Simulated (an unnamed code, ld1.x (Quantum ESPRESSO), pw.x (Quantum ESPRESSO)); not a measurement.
## Ag (Z = 47): does the PAW potential hold in the solid?

| Quantity | Value |
| --- | --- |
| Element | Ag (Z = 47) |
| Generator | ld1.x (Quantum ESPRESSO) 7.5 |
| Type | PAW |
| Functional | PBE |
| Relativity | scalar-relativistic |
| Frozen core | [Ar] 3d10 |
| Valence charge | 19 |
| Reference configuration | 4s2 4p6 4d10 5s1 5p0 |
| Partial waves | 4s (bound): rcut 1.25, rcutus 1.35 bohr; 5s (bound): rcut 1.25, rcutus 1.35 bohr; 4p (bound): rcut 1.65, rcutus 2.15 bohr; 5p (bound, empty): rcut 1.65, rcutus 2.15 bohr; 4d (bound): rcut 1.45, rcutus 2.00 bohr; 4d channel at 1 Ry: rcut 1.45, rcutus 2.00 bohr |
| Local potential | all-electron potential smoothed inside 1.20 bohr (lloc = -1) |
| Core correction | Bessel-smoothed model core, default radius (core density twice the valence density) |
| Augmentation charge | PSQ, inside the norm-conserving radii |

Atomic tests: configuration tests: test run stopped at test 3 of 7 (negative rho), 1 before it not solved; lowest eigenvalue of the overlap operator: -4.56 (d channel); it is negative, so in a basis up to 400 Ry S is not positive definite; density cutoff estimated by the generator: 235 Ry.

Crystal test: sc Ag in pw.x 7.5, no spin, 12³ k-points, Fermi–Dirac smearing 0.01 Ry, cutoffs 60/480 Ry. The lattice is a test structure that the element need not adopt, and mesh and smearing are coarse.

pw.x input:

```
&control
  calculation='scf', prefix='x', pseudo_dir='./', outdir='./tmp', tstress=.true., disk_io='none'
/
&system
  ibrav=0, nat=1, ntyp=1, ecutwfc=60, ecutrho=480, nbnd=18,
  occupations='smearing', smearing='fd', degauss=0.01
/
&electrons
  conv_thr=1e-09, mixing_beta=0.4, electron_maxstep=70
/
ATOMIC_SPECIES
Ag 1.0 Ag.UPF
CELL_PARAMETERS angstrom
  2.75374696 0.00000000 0.00000000
  0.00000000 2.75374696 0.00000000
  0.00000000 0.00000000 2.75374696
ATOMIC_POSITIONS crystal
Ag 0.0000 0.0000 0.0000
K_POINTS automatic
12 12 12 0 0 0
```

```bash
pw.x < Ag.scf.in > Ag.scf.out
```

Problem. How does the run end?

Solution. Failed (cdiaghg: S matrix not positive definite). The atomic test gives a lowest overlap eigenvalue of -4.56 in the d channel. The ghost test of this file was not conclusive. Its overlap operator is not positive definite. Atomic configuration tests: test run stopped at test 3 of 7 (negative rho), 1 before it not solved. The logarithmic derivative shows an extra or strongly shifted pseudo pole above the reference energy (d near 1.26 Ry). The log shows:

```
Message from routine setup:
     using ibrav=0 with symmetry is DISCOURAGED, use correct ibrav instead
     lattice parameter (alat)  =       5.2038  a.u.
     unit-cell volume          =     140.9187 (a.u.)^3
     number of electrons       =        19.00
     number of Kohn-Sham states=           18
     kinetic-energy cutoff     =      60.0000  Ry
     charge density cutoff     =     480.0000  Ry
     scf convergence threshold =      1.0E-09
     Exchange-correlation= SLA  PW   PBX  PBC
     number of k points=    84  Fermi-Dirac smearing, width (Ry)=  0.0100
     iteration #  1     ecut=    60.00 Ry     beta= 0.40
     Error in routine cdiaghg (69):
     S matrix not positive definite
```
